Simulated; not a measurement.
Energy ranking of CsZnSbO₃ structures

These are results of DFT PBE, scalar-relativistic, plane waves, PAW, not measurements. Settings: cutoff 420 eV, Γ-centred meshes spaced at most about 0.3 Å⁻¹ (2π included), Gaussian smearing. No spin polarisation.

Formation energies are uncorrected and refer to the elements' standard structures at the same level (O₂ as a molecule).

Temperature and zero-point effects are left out. Larger cells and other orderings weren't all tried, so the list isn't exhaustive. Spin–orbit coupling, which can matter for Sb, is left out. Kohn–Sham gaps at this level usually fall short of measured ones. The missing spin–orbit coupling can work the other way here.

Invented guesses were relaxed alike, and ends that match in structure were merged. ΔE counts from the first row. Coordination counts O atoms around Cs, Sb and Zn (those within 1.25 times the shortest such distance or 1.15 times the sum of covalent radii; a plus sign parts nearer from farther groups).

| # | reached from | type and space group | atoms | Å³/atom | coordination | ΔE (meV/atom) | gap on mesh (eV) |
| --- | --- | --- | --- | --- | --- | --- | --- |
| 1 | SrMgFeO3 type (P1) | P1 (No. 1) | 6 | 28.1 | Cs 5, Zn 3, Sb 3 | 0 | 3.21 |
| 2 | random cell | R3m (No. 160) | 6 | 22.9 | Cs 9, Zn 3, Sb 3 | 62 | 1.93 |
| 3 | random cell | Pm (No. 6) | 6 | 21.8 | Cs 4, Zn 3, Sb 3 | 166 | 1.84 |
| 4 | random cell | P1 (No. 1) | 6 | 23.6 | Cs 2+3, Zn 1+2, Sb 4 | 174 | 1.80 |

The lowest: Space group P1 (No. 1), triclinic, a = 5.233 Å, b = 5.236 Å, c = 7.196 Å, α = 109.8°, β = 98.9°, γ = 108.4°. Around Cs lie 5 O at 3.03–3.22 Å, 1 Zn at 3.65 Å and 1 Sb at 3.87 Å; around Zn lie 3 O at 1.88–1.91 Å, 3 Sb at 3.27–3.44 Å and 1 Cs at 3.65 Å; Sb has 3 O at 1.96–1.98 Å, 3 Zn at 3.27–3.44 Å, 1 Cs at 3.87 Å and 2 O at 3.88–3.89 Å; around O on its first site lie 1 Zn at 1.91 Å, 1 Sb at 1.98 Å, 4 O at 2.91–3.33 Å and 2 Cs at 3.08–3.22 Å; around O on its second site lie 1 Zn at 1.91 Å, 1 Sb at 1.98 Å, 4 O at 2.91–3.33 Å and 2 Cs at 3.08–3.22 Å; 1 more site not described. Its energy over the elements is −1.401 eV/atom. A negative formation energy is needed for stability but isn't enough: competing phases decide. An observed structure of this formula, if there is one, may be missing.

```
Cs Zn Sb O
1.0
     5.23300    0.00000    0.00000
    -1.65229    4.96833    0.00000
    -1.10746   -2.93567    6.47622
Cs Zn Sb O
1 1 1 3
Cartesian
  1.3647 3.4535 1.7162
  0.7505 0.1218 4.0674
  -1.9706 2.0856 4.8039
  2.3647 0.9387 3.4583
  -1.1679 3.3012 3.4585
  -0.4242 0.9735 5.2703
```

The second: Space group R3m (No. 160), trigonal, a = 6.280 Å, c = 12.050 Å. Cs has 9 O at 3.33–3.38 Å, 3 Sb at 3.63 Å, 3 Zn at 3.80 Å and 1 Sb at 3.88 Å; Zn is surrounded by 3 O at 1.92 Å, 1 Sb at 3.01 Å, 3 Sb at 3.76 Å and 3 Cs at 3.80 Å; Sb is surrounded by 3 O at 1.96 Å, 1 Zn at 3.01 Å, 3 O at 3.60 Å, 3 Cs at 3.63 Å, 3 Zn at 3.76 Å and 1 Cs at 3.88 Å; around O lie 1 Zn at 1.92 Å, 1 Sb at 1.96 Å, 2 O at 2.96 Å, 2 O at 3.32 Å and 3 Cs at 3.33–3.38 Å. Counting O atoms around Cs, Sb and Zn, the first has Cs 5, Zn 3, Sb 3 and the second has Cs 9, Zn 3, Sb 3. Cells relaxed within their symmetry can be saddle points. Some candidate types were left out of the draw beforehand, so a known form may be missing.
